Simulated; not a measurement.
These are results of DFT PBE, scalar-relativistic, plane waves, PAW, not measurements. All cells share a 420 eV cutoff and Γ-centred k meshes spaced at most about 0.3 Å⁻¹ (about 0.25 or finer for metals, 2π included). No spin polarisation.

Temperature and zero-point effects are left out.

Two forms of TaGe4Pt were relaxed alike.

A.

```xyz
6
Lattice="4.4369 0.0000 0.0000 0.0000 4.4369 0.0000 0.0000 0.0000 5.6740" Properties=species:S:1:pos:R:3 pbc="T T T"
Ta    0.0000    0.0000    2.8370
Ge    0.0000    2.2185    1.2748
Ge    2.2185    0.0000    4.3993
Ge    0.0000    2.2185    4.3993
Ge    2.2185    0.0000    1.2748
Pt    2.2185    2.2185    2.8370
```

B.

```xyz
6
Lattice="4.7644 -1.5674 0.0000 4.7644 1.5674 0.0000 -3.8620 0.0000 7.1177" Properties=species:S:1:pos:R:3 pbc="T T T"
Ta    0.6421    0.0000    1.3721
Ge    3.2766    0.0000    0.8344
Ge   -0.6098    0.0000    3.8048
Ge    6.4508    0.0000    3.3440
Ge    2.2990    0.0000    6.3441
Pt    4.9417    0.0000    5.6537
```

**Question.** Which form is favoured at zero pressure, and by what margin per atom?

**Answer.** B is lower, by 54 meV/atom. A has space group P4/mmm (No. 123), 18.6 Å³/atom and no gap on its mesh; B has space group Cm (No. 8), 17.7 Å³/atom and no gap. A and B both hold Ge–Ge pairs. The denser one is the lower, and pressure would at first widen the difference. In A, Ta has 8 Ge at 2.71 Å and 4 Pt at 3.14 Å; Ge has 1 Ge at 2.55 Å, 2 Pt at 2.71 Å, 2 Ta at 2.71 Å and 5 Ge at 3.12–3.14 Å; Pt is surrounded by 8 Ge at 2.71 Å and 4 Ta at 3.14 Å. In B, Ta has 8 Ge at 2.69–2.76 Å, 2 Ta at 3.13 Å and 1 Pt at 3.15 Å; around Ge on its first site lie 3 Ta at 2.69–2.70 Å, 2 Pt at 2.88 Å, 2 Ge at 2.93 Å and 7 Ge at 3.13–3.47 Å; around Pt lie 2 Ge at 2.55 Å, 6 Ge at 2.73–2.88 Å, 2 Pt at 3.13 Å and 1 Ta at 3.15 Å; 3 more sites not described. Both come from invented guesses.

Spin–orbit coupling, which can matter for Pt and Ta, is left out. Cells relaxed within their symmetry can be saddle points.
